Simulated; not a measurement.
Level of theory: DFT PBE, scalar-relativistic, plane waves, PAW. All cells share a 420 eV cutoff and Γ-centred k meshes spaced about 0.3 Å⁻¹ or finer (0.25 for metals, 2π included). No spin polarisation.

All energies are static (0 K, no zero-point motion).

Two relaxed structures of Li4SiN2:

A.

```cif
data_structure
_symmetry_space_group_name_H-M 'C2/m'
_symmetry_Int_Tables_number 12
_cell_length_a 10.0837
_cell_length_b 3.4176
_cell_length_c 5.5760
_cell_angle_alpha 90.000
_cell_angle_beta 117.878
_cell_angle_gamma 90.000
_cell_volume 169.86
loop_
_atom_site_label
_atom_site_type_symbol
_atom_site_symmetry_multiplicity
_atom_site_Wyckoff_symbol
_atom_site_fract_x
_atom_site_fract_y
_atom_site_fract_z
_atom_site_occupancy
Li1 Li 4 i 0.71902 0.00000 0.33596 1
Li2 Li 4 i 0.64016 0.50000 0.91646 1
Si1 Si 2 d 0.00000 0.50000 0.50000 1
N1 N 4 i 0.81484 0.50000 0.28989 1
```

B.

```cif
data_structure
_symmetry_space_group_name_H-M 'Cm'
_symmetry_Int_Tables_number 8
_cell_length_a 12.0557
_cell_length_b 3.0214
_cell_length_c 5.3796
_cell_angle_alpha 90.000
_cell_angle_beta 90.291
_cell_angle_gamma 90.000
_cell_volume 195.95
loop_
_atom_site_label
_atom_site_type_symbol
_atom_site_symmetry_multiplicity
_atom_site_Wyckoff_symbol
_atom_site_fract_x
_atom_site_fract_y
_atom_site_fract_z
_atom_site_occupancy
Li1 Li 2 a 0.28304 0.00000 0.11579 1
Li2 Li 2 a 0.46882 0.50000 0.41240 1
Li3 Li 2 a 0.01158 0.50000 0.85167 1
Li4 Li 2 a 0.14431 0.00000 0.67183 1
Si1 Si 2 a 0.12868 0.50000 0.24188 1
N1 N 2 a 0.06183 0.50000 0.51696 1
N2 N 2 a 0.10577 0.00000 0.06112 1
```

Task: Which is lower in energy, and by how much?

Result: B is lower, by 93 meV/atom. A has space group C2/m (No. 12), 12.1 Å³/atom and no gap on its mesh; B has space group Cm (No. 8), 14.0 Å³/atom and no gap. Counting Li or Si atoms around N (for each partner element, those within 1.25 times its shortest distance or 1.15 times the sum of covalent radii, where it is the nearest in units of that sum or under 1.3; a plus sign parts groups by distance over the sum of covalent radii; a slash parts the counts of unlike sites), A has N 7 and B has N 6/6+1. The lower one is the more open, so pressure narrows the difference. In A, Li on its first site has 2 N at 2.04 Å, 1 N at 2.27 Å and 3 Li at 2.36–2.42 Å; Si has 2 N at 1.68 Å; N has 1 Si at 1.68 Å, 3 Li at 2.00–2.04 Å and 3 Li at 2.22–2.27 Å; 1 more site not described. In B, around Li on its first site lie 1 N at 2.16 Å and 2 Si at 2.49 Å; around Si lie 1 N at 1.69 Å, 2 N at 1.82 Å, 5 Li at 2.49–2.62 Å and 2 Li at 2.77 Å; around N on its first site lie 1 Si at 1.69 Å and 5 Li at 1.90–1.99 Å; 4 more sites not described. Both come from trial cells of a structure search, whose lowest cell (Cm, 13.1 Å³/atom) lies 80 meV/atom below the lower of the two.

Trial moments fell under 0.15 μB along the way in C2/m and Cm; another start might hold them. With atoms moved at random, A (by 115 meV/atom) fell into a lower structure. B had no clear such test and can be a saddle point. Some types were kept out of the candidates beforehand, so the set may lack a known form.

Wall times with 7 atoms in the input, where recorded: PBE single point (4 runs), 9.6 to 27 s each; PBE cell relaxation (3 runs), 31 s to 1.9 min each. They ran on one thread of Intel Xeon 6975P-C (Granite Rapids). Launch command: `dft run input.yaml --threads 1 --pin off --max-ram 2560MiB --backend cpu --events-out ev --progress --plain --runs-dir out`. This isn't a like-for-like benchmark. The hosts were shared with other jobs. The program was a development build.
